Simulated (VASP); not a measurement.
**Core-hole spectrum of Ta2N**

What does the core hole do to the absorption edge in Ta2N? The cell has space group P-3m1, a computed entry that need not be the common form of this compound. The start is a computed cell from the Materials Project.

Calculated with VASP 6.6.1; PBE; plane waves and PAW (N, Ta_pv, N), in the first sound run; inputs show where later runs differ.

### 1. The starting structure

Symmetry: P-3m1, No. 164, trigonal system. Conventional cell: a = 3.113 Å, b = 3.113 Å, c = 4.870 Å, α = 90.00°, β = 90.00°, γ = 120.00°. Nearest to N lie 6 Ta at 2.18 Å. Nearest to Ta lie 3 N at 2.18 Å. Farther neighbours and most contacts between anions are not listed.

As a file:

```cif
data_structure
_symmetry_space_group_name_H-M 'P 1'
_symmetry_Int_Tables_number 1
_cell_length_a 5.7797
_cell_length_b 5.7797
_cell_length_c 6.2257
_cell_angle_alpha 74.378
_cell_angle_beta 105.622
_cell_angle_gamma 65.174
_cell_volume 163.47
loop_
_atom_site_label
_atom_site_type_symbol
_atom_site_fract_x
_atom_site_fract_y
_atom_site_fract_z
_atom_site_occupancy
N1 N 0.50000 0.50000 0.50000 1
Ta2 Ta 0.20598 0.53931 0.16667 1
Ta3 Ta 0.70598 0.03931 0.16667 1
Ta4 Ta 0.20598 0.53931 0.66667 1
Ta5 Ta 0.70598 0.03931 0.66667 1
Ta6 Ta 0.79402 0.46069 0.33333 1
Ta7 Ta 0.29402 0.96069 0.33333 1
Ta8 Ta 0.79402 0.46069 0.83333 1
Ta9 Ta 0.29402 0.96069 0.83333 1
N10 N 0.00000 0.00000 0.50000 1
N11 N 0.50000 0.50000 0.00000 1
N12 N 0.00000 0.00000 0.00000 1
```

### 2. Supercell without a hole

The cell without a hole gives, with ICORELEVEL = 1, the Kohn-Sham core levels of the initial state. It is a supercell, which puts a hole 5.8 Å from its nearest image.

INCAR

```
SYSTEM = Ta2N
PREC = Accurate
ENCUT = 400
EDIFF = 1E-05
NELM = 100
ISMEAR = 0
SIGMA = 0.05
LREAL = .FALSE.
ALGO = Normal
GGA = PE
NBANDS = 66
LASPH = .TRUE.
LWAVE = .FALSE.
LCHARG = .FALSE.
KPAR = 2
NCORE = 4
ICORELEVEL = 1
```

POSCAR

```
Ta2N
1.0
   -3.1128615060      0.0000000000     -4.8698410000
    3.1128615060      0.0000000000     -4.8698410000
    3.1128615060     -5.3916342852      0.0000000000
N Ta N
1 8 3
Direct
    0.5000000000      0.5000000000      0.5000000000
    0.2059778333      0.5393111666      0.1666666667
    0.7059778334      0.0393111667      0.1666666667
    0.2059778333      0.5393111666      0.6666666667
    0.7059778334      0.0393111667      0.6666666667
    0.7940221667      0.4606888333      0.3333333334
    0.2940221667      0.9606888334      0.3333333334
    0.7940221666      0.4606888334      0.8333333334
    0.2940221666      0.9606888334      0.8333333334
    0.0000000000      0.0000000000      0.5000000000
    0.5000000000      0.5000000000      0.0000000000
    0.0000000000      0.0000000000      0.0000000000
```

KPOINTS

```
Automatic mesh
0
Gamma
3 3 3
0 0 0
```

PAW data sets: N, Ta_pv and N (PBE family, release 64).

On the command line:

```
> mpirun -np 8 vasp_std
```

What it wrote:

```text
[banner, memory and clock lines left out]
running    8 mpi-ranks, on    1 nodes
 distrk:  each k-point on    4 cores,    2 groups
 distr:  one band on    4 cores,    1 groups

 POSCAR found type information on POSCAR N TaN
 POSCAR found :  3 types and      12 ions
 LDA part: xc-table for (Slater+PW92), standard interpolation
 POSCAR, INCAR and KPOINTS ok, starting setup
 FFT: planning ... GRIDC
 FFT: planning ... GRID_SOFT
 FFT: planning ... GRID
 WAVECAR not read
 entering main loop
       N       E                     dE             d eps       ncg     rms          rms(c)
DAV:   1     0.101965753499E+04    0.10197E+04   -0.51009E+04  1320   0.143E+03
DAV:   2    -0.767683559112E+02   -0.10964E+04   -0.10652E+04  1466   0.460E+02
DAV:   3    -0.148506639612E+03   -0.71738E+02   -0.70018E+02  1652   0.108E+02
DAV:   4    -0.150550646222E+03   -0.20440E+01   -0.20038E+01  1608   0.169E+01
DAV:   5    -0.150610653614E+03   -0.60007E-01   -0.59605E-01  1656   0.232E+00    0.527E+01
DAV:   6    -0.138909901151E+03    0.11701E+02   -0.70912E+01  1630   0.295E+01    0.253E+01
DAV:   7    -0.137758150855E+03    0.11518E+01   -0.63262E+00  1536   0.977E+00    0.126E+01
DAV:   8    -0.137618367616E+03    0.13978E+00   -0.13046E+00  1528   0.466E+00    0.123E+00
DAV:   9    -0.137577160190E+03    0.41207E-01   -0.39646E-01  1632   0.210E+00    0.629E-01
DAV:  10    -0.137573084634E+03    0.40756E-02   -0.69863E-02  1624   0.938E-01    0.179E-01
DAV:  11    -0.137572365814E+03    0.71882E-03   -0.40802E-03  1600   0.241E-01    0.493E-02
DAV:  12    -0.137572403323E+03   -0.37509E-04   -0.69257E-04  1560   0.813E-02    0.261E-02
DAV:  13    -0.137572391077E+03    0.12246E-04   -0.94964E-05  1328   0.336E-02    0.680E-03
DAV:  14    -0.137572389632E+03    0.14447E-05   -0.53349E-06   944   0.129E-02
   1 F= -.13757239E+03 E0= -.13757067E+03  d E =-.344568E-02
```

Elapsed: 9.6 s, on 8 MPI ranks of AMD EPYC 9R45, shared host; peak memory 1.1 GiB; 67 s of CPU time.

Lines that name or quote the potential files are left out of all logs, and their timing lines are given in words.

From OUTCAR (step 2):

```text
ion  position               nearest neighbor table
   1  0.500  0.500  0.500-   5 2.18   6 2.18   2 2.18   8 2.18   7 2.18   4 2.18
   2  0.206  0.539  0.167-   1 2.18  12 2.18  11 2.18   7 2.99   8 2.99   6 2.99   9 3.06   6 3.06
                             7 3.06   5 3.11   4 3.11   4 3.11   5 3.11   3 3.11   3 3.11
   3  0.706  0.039  0.167-  10 2.18  11 2.18  12 2.18   7 2.99   9 2.99   6 2.99   8 3.06   6 3.06
                             7 3.06   5 3.11   4 3.11   5 3.11   4 3.11   2 3.11   2 3.11
   4  0.206  0.539  0.667-  11 2.18  10 2.18   1 2.18   9 2.99   6 2.99   8 2.99   8 3.06   7 3.06
                             9 3.06   3 3.11   2 3.11   2 3.11   3 3.11   5 3.11   5 3.11
   5  0.706  0.039  0.667-  12 2.18   1 2.18  10 2.18   7 2.99   8 2.99   9 2.99   9 3.06   6 3.06
                             8 3.06   3 3.11   2 3.11   3 3.11   2 3.11   4 3.11   4 3.11
   6  0.794  0.461  0.333-  10 2.18   1 2.18  11 2.18   4 2.99   2 2.99   3 2.99   5 3.06   3 3.06
                             2 3.06   8 3.11   9 3.11   7 3.11   9 3.11   8 3.11   7 3.11
   7  0.294  0.961  0.333-  10 2.18   1 2.18  12 2.18   2 2.99   5 2.99   3 2.99   3 3.06   4 3.06
                             2 3.06   6 3.11   9 3.11   8 3.11   8 3.11   9 3.11   6 3.11
   8  0.794  0.461  0.833-  11 2.18   1 2.18  12 2.18   2 2.99   4 2.99   5 2.99   3 3.06   5 3.06
                             4 3.06   6 3.11   7 3.11   9 3.11   9 3.11   7 3.11   6 3.11
   9  0.294  0.961  0.833-  12 2.18  10 2.18  11 2.18   4 2.99   3 2.99   5 2.99   5 3.06   2 3.06
                             4 3.06   6 3.11   7 3.11   8 3.11   8 3.11   7 3.11   6 3.11
  10  0.000  0.000  0.500-   3 2.18   5 2.18   6 2.18   7 2.18   9 2.18   4 2.18
  11  0.500  0.500  0.000-   8 2.18   3 2.18   4 2.18   6 2.18   9 2.18   2 2.18
  12  0.000  0.000  0.000-   9 2.18   5 2.18   3 2.18   8 2.18   2 2.18   7 2.18

  LATTYP: Found a face centered orthorhombic cell.
 ALAT       =     6.2257230120
 B/A-ratio  =     1.5644258476
 C/A-ratio  =     1.7320508075

 Subroutine GETGRP returns: Found  4 space group operations
 (whereof  2 operations were pure point group operations)

The static configuration has the point symmetry S_2 .
 The point group associated with its full space group is C_2h.

 Found     10 irreducible k-points:

   k-points           NKPTS =     10   k-points in BZ     NKDIM =     10   number of bands    NBANDS=     66

   dimension x,y,z NGX =    40 NGY =   40 NGZ =   42
   dimension x,y,z NGXF=    80 NGYF=   80 NGZF=   84

   ENCUT  =  400.0 eV  29.40 Ry    5.42 a.u.   9.43  9.43 10.15*2*pi/ulx,y,z

   NELECT =     108.0000    total number of electrons

 k-points in reciprocal lattice and weights: Automatic mesh
   0.00000000  0.00000000  0.00000000       0.037
   0.33333333 -0.00000000 -0.00000000       0.148
  -0.00000000  0.33333333  0.00000000       0.148
   0.33333333  0.33333333  0.00000000       0.074
  -0.33333333  0.33333333  0.00000000       0.148
   0.00000000  0.00000000  0.33333333       0.074
   0.33333333 -0.00000000  0.33333333       0.148
   0.33333333  0.33333333  0.33333333       0.074
   0.33333333  0.33333333 -0.33333333       0.074
  -0.33333333  0.33333333  0.33333333       0.074

 the core state eigenenergies are
   1-  1s   -371.2579
   2-  1s -67331.2448  2s -11557.0085  2p -10124.1852  3s  -2638.5474  3p  -2212.5896
       3d  -1716.3226  4s   -528.6159  4p   -388.9343  4d   -210.3266  4f    -12.9673
       5s    -61.1790
   3-  1s -67331.2448  2s -11557.0084  2p -10124.1851  3s  -2638.5473  3p  -2212.5895
       3d  -1716.3226  4s   -528.6158  4p   -388.9342  4d   -210.3265  4f    -12.9672
       5s    -61.1790
   4-  1s -67331.2448  2s -11557.0085  2p -10124.1852  3s  -2638.5474  3p  -2212.5896
       3d  -1716.3226  4s   -528.6159  4p   -388.9343  4d   -210.3266  4f    -12.9673
       5s    -61.1790
   5-  1s -67331.2448  2s -11557.0085  2p -10124.1852  3s  -2638.5474  3p  -2212.5896
       3d  -1716.3226  4s   -528.6159  4p   -388.9343  4d   -210.3266  4f    -12.9673
       5s    -61.1790
   6-  1s -67331.2448  2s -11557.0085  2p -10124.1852  3s  -2638.5474  3p  -2212.5896
       3d  -1716.3226  4s   -528.6159  4p   -388.9343  4d   -210.3266  4f    -12.9673
       5s    -61.1790
   7-  1s -67331.2448  2s -11557.0085  2p -10124.1852  3s  -2638.5474  3p  -2212.5896
       3d  -1716.3226  4s   -528.6159  4p   -388.9343  4d   -210.3266  4f    -12.9673
       5s    -61.1790
   8-  1s -67331.2448  2s -11557.0085  2p -10124.1852  3s  -2638.5474  3p  -2212.5896
       3d  -1716.3226  4s   -528.6159  4p   -388.9343  4d   -210.3266  4f    -12.9673
       5s    -61.1790
   9-  1s -67331.2448  2s -11557.0084  2p -10124.1851  3s  -2638.5473  3p  -2212.5895
       3d  -1716.3226  4s   -528.6158  4p   -388.9342  4d   -210.3265  4f    -12.9672
       5s    -61.1790
  10-  1s   -371.2579
  11-  1s   -371.2579
  12-  1s   -371.2579

 E-fermi :   7.4651

 k-point     1 :       0.0000    0.0000    0.0000
  band No.  band energies     occupation
    ...
     51       6.8122      2.00000
     52       7.2023      2.00000
     53       7.2023      2.00000
     54       7.2387      2.00000
     55       7.2402      2.00000
     56       7.7368      0.00000
     57       7.7440      0.00000
     58       7.7525      0.00000
     59       8.1824      0.00000
     60       8.1824      0.00000
    ...

 k-point     2 :       0.3333   -0.0000   -0.0000
  band No.  band energies     occupation
    ...
     50       5.6008      2.00000
     51       5.9204      2.00000
     52       6.2944      2.00000
     53       6.7516      2.00000
     54       7.4886      0.50563
     55       7.7431      0.00000
     56       8.1728      0.00000
     57       8.5192      0.00000
     58       8.5889      0.00000
     59       8.7937      0.00000
    ...

 k-point     3 :      -0.0000    0.3333    0.0000
  band No.  band energies     occupation
    ...
     50       5.5033      2.00000
     51       5.6806      2.00000
     52       6.3836      2.00000
     53       6.9758      2.00000
     54       7.3624      1.99632
     55       7.6389      0.00000
     56       7.7804      0.00000
     57       7.8473      0.00000
     58       7.8635      0.00000
     59       7.9514      0.00000
    ...

  Total       -2.8485614     -4.6084987     -0.9282860      0.0000000      0.5617828      0.0000000
  in kB      -27.9197269    -45.1694755     -9.0984497      0.0000000      5.5062254      0.0000000
  external PRESSURE =     -27.3958840 kB  Pullay stress =       0.0000000 kB

  energy-cutoff  :      400.00
  volume of cell :      163.47
      direct lattice vectors                 reciprocal lattice vectors
    -3.112861506  0.000000000 -4.869841000    -0.160623914 -0.092736260 -0.102672757
     3.112861506  0.000000000 -4.869841000     0.160623914  0.092736260 -0.102672757
     3.112861506 -5.391634285  0.000000000     0.000000000 -0.185472520  0.000000000

 POSITION                                       TOTAL-FORCE (eV/Angst)
 -----------------------------------------------------------------------------------
      1.55643     -2.69582     -4.86984        -0.000000      0.000000      0.000000
      1.55643     -0.89861     -3.62944        -0.000000      0.319236      0.051370
     -1.55643     -0.89861     -3.62944        -0.000000      0.319278      0.051417
      3.11286     -3.59442     -3.62944        -0.000041      0.319115      0.051426
      0.00000     -3.59442     -3.62944         0.000041      0.319115      0.051426
     -0.00000     -1.79721     -6.11024         0.000041     -0.319115     -0.051426
      3.11286     -1.79721     -6.11024        -0.000041     -0.319115     -0.051426
      1.55643     -4.49303     -6.11024         0.000000     -0.319236     -0.051370
      4.66929     -4.49303     -6.11024         0.000000     -0.319278     -0.051417
      1.55643     -2.69582      0.00000        -0.000000      0.000000      0.000000
      0.00000      0.00000     -4.86984        -0.000000      0.000000      0.000000
      0.00000      0.00000      0.00000        -0.000000      0.000000      0.000000
 -----------------------------------------------------------------------------------
    total drift:                               -0.000000      0.000000      0.000000

  FREE ENERGIE OF THE ION-ELECTRON SYSTEM (eV)
  ---------------------------------------------------
  free  energy   TOTEN  =      -137.5723896319 eV

  energy  without entropy=     -137.5689439503  energy(sigma->0) =     -137.57066679

[... 3 further parts left out ...]
```

The k-mesh is coarse for a metal. These are scalar-relativistic Kohn-Sham levels of the ground state, with no core hole, so they are not binding energies.

Numbers from this step:

```yaml
free_energy_toten: -137.5724 eV
energy_at_zero_smearing: -137.5707 eV
fermi_energy: 7.465 eV
pressure: -2.740 GPa
```

The two shallowest core shells; atoms whose shallowest level rounds to another's at 0.01 eV are left out. Core levels, by row:

```csv
atom,shell,level below the Fermi level (eV)
N1,1s,378.7
Ta2,5s,68.64
Ta2,4f,20.43
```

[end of part 1 of 2]

[Lines on the potential files, build, host, timing and source positions are cut from VASP's logs without a mark.]

[Logs are printed without paths, hosts, clocks, repeated set-up lines and the standing remarks that a program may print on its own settings, such as how far it seeks lower states.]

[Hosts, paths, dates, database ids (printed as entryN), source tags and the programs' standing remarks are cut or masked in the printed files.]
